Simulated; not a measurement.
**InBiTe₃ in 6 trial structures**

InBiTe₃ was placed in 6 structures, borrowed from other compounds or built from prototypes, and relaxed with PBEsol and then r2SCAN+rVV10 in a PAW code, symmetry kept. Energies are static, from a final single point; gaps are the least over its mesh and special points. No spin polarisation and no zero-point or thermal terms; whether a cell exists isn't addressed.

```tsv
start	ends in	volume (Å³/atom)	energy, r2SCAN+rVV10 (meV/atom)	gap, r2SCAN+rVV10 (eV)	shaken (PBEsol)
BiSbTe3 type (No. 160)	R3m	33.10	0	0.49	returns (10 atoms)
KVCl3 type (No. 194)	P6_3/mmc	35.87	414	metal	not tested
NaNbO3 type (No. 148)	R-3	34.86	84	0.33	not tested
KZnF3 type (No. 221)	Pm-3m	41.21	682	metal	not tested
CsInF3 type (No. 225)	Pm-3m	40.79	678	metal	not tested
NaNbO3 type (No. 161)	R3c	34.95	76	0.74	not tested
```
Energies count from the lowest cell; the last column tells what a randomly displaced small cell does when relaxed without symmetry, which tests only the distortions that fit it.

Of the symmetric cells the lowest is the one started from BiSbTe3 type (No. 160), which ends in R3m (No. 160), 76 meV an atom below the next (NaNbO3 type (No. 161)). Other structures, not tried here, could lie lower.

The cells in order of energy (the first three):
- BiSbTe3 type (No. 160): R3m, 33.10 Å³ an atom. Around Bi lie 6 Te at 3.04–3.27 Å; around In lie 6 Te at 2.90–3.13 Å; around Te lie 3 In at 3.13 Å and 3 Bi at 3.27 Å; around Te lie 3 In at 2.90 Å; around Te lie 3 Bi at 3.04 Å.
- NaNbO3 type (No. 161): R3c, 34.95 Å³ an atom. In has 6 Te at 2.92–3.06 Å; Bi has 6 Te at 3.10–3.15 Å; Te has 2 In at 2.92–3.06 Å and 2 Bi at 3.10–3.15 Å.
- NaNbO3 type (No. 148): R-3, 34.86 Å³ an atom. Around In lie 6 Te at 2.94–3.02 Å; around Bi lie 6 Te at 3.08–3.18 Å; around Te lie 2 In at 2.94–3.02 Å and 2 Bi at 3.08–3.18 Å.

The lowest symmetric cell:
```
CELL_PARAMETERS angstrom
2.16187 1.24815 10.22223
-2.16187 1.24815 10.22223
0.00000 -2.49631 10.22223
ATOMIC_POSITIONS crystal
Bi 0.60251 0.60251 0.60251
In 0.39945 0.39945 0.39945
Te 0.00458 0.00458 0.00458
Te 0.78080 0.78080 0.78080
Te 0.21266 0.21266 0.21266
```

Spin-orbit coupling is left out; in compounds of Pb, Bi, Tl or Hg it can lower a gap by up to about 1 eV, split its edges or invert the bands.

Wall times with 5 to 10 atoms in the input: r2SCAN+rVV10 single point (6 runs), 24 s to 2.1 min each; PBEsol relaxation (7 runs), 15 s to 10 min each; r2SCAN+rVV10 relaxation (6 runs), 56 s to 5.1 min each. They ran on 2 to 4 threads of various Arm Neoverse and Intel Xeon processors. Launch command of the longest: `dft run input.yaml --threads 2 --pin off --max-ram 2211MiB --backend cpu --events-out ev --progress --plain --runs-dir out`. This isn't a like-for-like benchmark. The hosts were shared with other jobs. The program was a development build.
